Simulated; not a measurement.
## How far is this Al3In2N5 from the hull?

Theory: DFT PBE, scalar-relativistic, plane waves, PAW. Settings: cutoff 420 eV, Γ-centred meshes spaced at most about 0.3 Å⁻¹ (2π included), Gaussian smearing. No spin polarisation.

Energies over the elements count from the elements' standard structures at the same level (N₂ as a molecule), with no fitted energy shifts.

These are static total energies at zero pressure.

The competitors are the elements and 5 reference phases of this chemical system (from databases or known types: Al2InN3, AlIn2N3, AlInN2, AlN, InN), relaxed at the same level; other known phases may be missing.

The candidate was reached from: Al and In ordered on zinc blende sites.

```cif
data_structure
_symmetry_space_group_name_H-M 'I-4m2'
_symmetry_Int_Tables_number 119
_cell_length_a 3.2834
_cell_length_b 3.2834
_cell_length_c 23.3693
_cell_angle_alpha 90.000
_cell_angle_beta 90.000
_cell_angle_gamma 90.000
_cell_volume 251.94
loop_
_atom_site_label
_atom_site_type_symbol
_atom_site_symmetry_multiplicity
_atom_site_Wyckoff_symbol
_atom_site_fract_x
_atom_site_fract_y
_atom_site_fract_z
_atom_site_occupancy
Al1 Al 4 e 0.50000 0.50000 0.20594 1
Al2 Al 2 b 0.50000 0.50000 0.00000 1
In1 In 4 e 0.50000 0.50000 0.39694 1
N1 N 2 d 0.50000 0.00000 0.25000 1
N2 N 4 f 0.00000 0.50000 0.33715 1
N3 N 4 f 0.50000 0.00000 0.45680 1
```

Question: Into what would it decompose?

Answer: Its formation energy is -0.696 eV/atom. The lowest competing mixture at this composition is this:

| phase | space group | source | share of atoms | ΔE_f (eV/atom) |
| --- | --- | --- | --- | --- |
| In | - | element | 0.2000 | -0.0017 |
| N₂ gas | - | element | 0.2000 | 0.000 |
| AlN | P6_3mc (No. 186) | COD | 0.6000 | -1.368 |

The lowest database cell of In (-0.0017) lies slightly below the reference, hence the non-zero entry.

The mixture lies at -0.821 eV/atom, and the candidate lies 125 meV/atom above it. The candidate matches no cell in the subsets of the Crystallography Open Database and the Materials Project at hand. At finite temperature the entropy of the gas favours decomposition further.
